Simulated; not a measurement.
Ribbons are cut from the relaxed HfTe2 monolayer (P-3m1, bond 2.90 Å, gap on the mesh 0.00 eV); N counts dimer lines (armchair) or zigzag chains, and the edge energy is per length, the mean of both edges over the sheet.

These are results of an electronic-structure code, DFT PBE, scalar-relativistic, plane waves, PAW, not measurements.

Cutoff 420 eV, Gaussian smearing of 0.05 eV, energies at zero smearing, symmetry of each start kept, collinear spin where a moment is listed.

```
                                     start atoms k mesh edge energy (eV/Å) period (Å) gap on the mesh (eV) size of the moment (μB per cell) highest filled level or Fermi level under vacuum (eV)
zigzag, N = 3, edge spins started parallel      9  1×1×14               0.174       3.933                  0.23                              0.00                                                      -
                           armchair, N = 6     18   1×1×5               0.217       6.996                  0.43                                 -                                                   5.18
```

Spin-orbit coupling is left out, which matters for the bands of heavy elements. An odd mesh misses points on the zone edge, so a gap read on it can be too wide.

Edges run without spin may have a lower magnetic state.

Cost: 2 runs of about 93 core-minutes in all, on Arm Neoverse N1 (shared hosts).